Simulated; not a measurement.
input.yaml

```yaml
crystal:
  lattice:
    - [3.540398146, 0.0, 0.0]
    - [-1.770199073, 3.0660747339, 0.0]
    - [0.0, 0.0, 11.3106672375]
  atoms:
    - { symbol: "Y", position: [0.0, 0.0, 1.0] }
    - { symbol: "Y", position: [0.0, 1.0, 0.5] }
    - { symbol: "Y", position: [0.3333333333, 0.6666666667, 0.25] }
    - { symbol: "Y", position: [0.6666666667, 0.3333333333, 0.75] }
hamiltonian:
  xc: r2scan
  pseudopotentials:
    kind: paw
    paw:
      "Y": "pseudopotentials/Y.paw"
basis:
  ecutwfc: 500
  fft_grid_basis: typed
kpoints:
  mp_grid: { grid: [11, 11, 3], shift: [0, 0, 0] }
magnetization:
  spin_polarized: false
scf:
  occupations: { method: fermi_dirac, width: 0.1 }
  lower_state_search: "off"
output:
  stress: true
```

and its output:

```
Engine: dft, x86_64-unknown-linux-gnu
Pseudopotentials: kind: paw
Pseudopotential: Y, paw, valence charge 11, recommended cutoff 500 eV (meta_gga) 
Functional definition: r2SCAN
  parameter k0 = 0.174
  parameter k1 = 0.065
  parameter a1 = 4.9479
  exchange = r2scan_x(k0 = k0, k1 = k1, a1 = a1)
  correlation = r2scan_c
Crystal: 4 atoms, lattice volume = 122.779 Å³
Basis set: ecut = 500 eV, 3125 PW (Γ), exchange–correlation on 108×108×360 points (64 copies of the dense FFT grid, shifted against one another)
Bands: 27, of which v1, the nominal top of the filled ones, is band 22 counted from 1 (21 counted from 0)
Symmetry: 24 space group operations
Space group: P63/mmc (ITA 194), of the structure as read, at distance tolerance 5.0e-5 Å
k-points: 32 of 363
Non-local potential: Y, projectors of the file, l = 0: 3, l = 1: 2, l = 2: 2, l = 3: 1
PAW form: soft (Blöchl's): semilocal exchange-correlation on the pseudo side does not see the compensation charge
PAW frozen core: Y, regenerated for the run's functional (the file was generated under x = pbe(κ = 0.804, μ = 0.2195149727645171), c = pbe(β = 0.06672455060314922))
PAW one-centre angular grid: Y, 590 points (default); XC on 160 Gauss nodes
Initial density: superposition of atomic densities (neutral atoms: chi_scale 0, normalization atom), corrected by the library's trained network
Initial wavefunctions: pseudopotential atomic-orbital guess
Functional: x = r2scan, c = r2scan; τ floored in thin density (d = 2e-4 eV/Å³)
SCF iter   1: F=-15438.726716 eV  HF=-15438.615998 eV  |F-HF|=1.11e-1  |Δ(HF+E_count)|=         —  Δρ=4.51e-3  dr2=1.66e-2  dr2_τ=7.76e-3  ethr=1.77e-3  ⟨swp⟩=5.0  Hψ=3475  notcnv=0
SCF iter   2: F=-15438.740838 eV  HF=-15438.739459 eV  |F-HF|=1.38e-3  |Δ(HF+E_count)|=   1.23e-1  Δρ=3.02e-3  dr2=8.82e-3  dr2_τ=2.20e-4  ethr=3.77e-5  ⟨swp⟩=2.1  Hψ=2126  notcnv=0
SCF iter   3: F=-15438.742530 eV  HF=-15438.742136 eV  |F-HF|=3.94e-4  |Δ(HF+E_count)|=   2.68e-3  Δρ=4.26e-4  dr2=1.72e-4  dr2_τ=8.46e-5  ethr=2.00e-5  ⟨swp⟩=2.2  Hψ=1549  notcnv=0
SCF iter   4: F=-15438.742583 eV  HF=-15438.742589 eV  |F-HF|=6.03e-6  |Δ(HF+E_count)|=   4.52e-4  Δρ=1.64e-4  dr2=3.50e-5  dr2_τ=1.18e-6  ethr=3.90e-7  ⟨swp⟩=2.0  Hψ=1723  notcnv=0
SCF iter   5: F=-15438.742586 eV  HF=-15438.742585 eV  |F-HF|=1.08e-6  |Δ(HF+E_count)|=   3.40e-6  Δρ=2.14e-5  dr2=4.50e-7  dr2_τ=7.02e-8  ethr=7.95e-8  ⟨swp⟩=3.0  Hψ=1584  notcnv=0
SCF iter   6: F=-15438.742587 eV  HF=-15438.742586 eV  |F-HF|=4.91e-8  |Δ(HF+E_count)|=   1.23e-6  Δρ=7.10e-6  dr2=6.00e-8  dr2_τ=6.30e-9  ethr=2.27e-10  ⟨swp⟩=4.2  Hψ=2923  notcnv=0
SCF 1 converged in 6 iterations: F = -15438.742587 eV  dr2 = 6.00e-8
SCF converged after 6 iterations
Free energy (F): -15438.742587 eV
Harris-Foulkes:  -15438.742586 eV  (|F-HF|=4.91e-8)
Internal energy: -15438.549967 eV  (E = F + TS)
E sigma→0 (E₀):  -15438.646277 eV
Entropy (-TS):   -0.192619 eV (-48.155 meV/atom)
Fermi energy:    10.195042 eV
--- Per-component energies (eV) ---
  E_band       = -479.045969
  E_kinetic    = 1221.797498
  E_local      = -2351.968060  (includes V_loc(G=0)·N_el)
  E_nonlocal   = 200.556140
  E_hartree    = 744.269083
  E_xc         = -671.328652
  E_vxc        = -887.695197  (∫ρ·V_xc dr)
  E_paw        = -11367.009495  (= ΣΔE_a)
  E_vpaw       = -198.956200  (= ΣTr[D̂ρ^β])
  E_aug_tail   = 0.000013  (compensation charges beyond the density's cutoff)
  E_vtau       = 48.681278  (kinetic-family band-sum trace: ∫τ·v_τ [+ j·A + Jᵃ·Aᵃ] dr)
  E_ewald      = -3214.250680
  E_core_change = -0.615814  (= ΣΔE_core)
  E_smearing   = -0.192619  (= −TS)
  E_closure    = 0.000000  (closes the sum)
  Σ components = -15438.742587   (vs F -15438.742587, Δ=0.00e0)
--- Stress (GPa, compression-positive) ---
        3.487199       0.000000       0.000000
        0.000000       3.487199       0.000000
        0.000000       0.000000       3.599281
  P = ⅓ Tr σ = 3.5246 GPa (35.246 kbar)
```

Command:

```sh
dft run input.yaml --threads 1 --pin off --max-ram 3584MiB --backend cpu --events-out ev --progress --plain --runs-dir out
```

On 1 thread of Intel(R) Xeon(R) Platinum 8259CL CPU @ 2.50GHz (Skylake/Cascade Lake) (shared host) this took about 20 s of wall time and 20 s of CPU time.
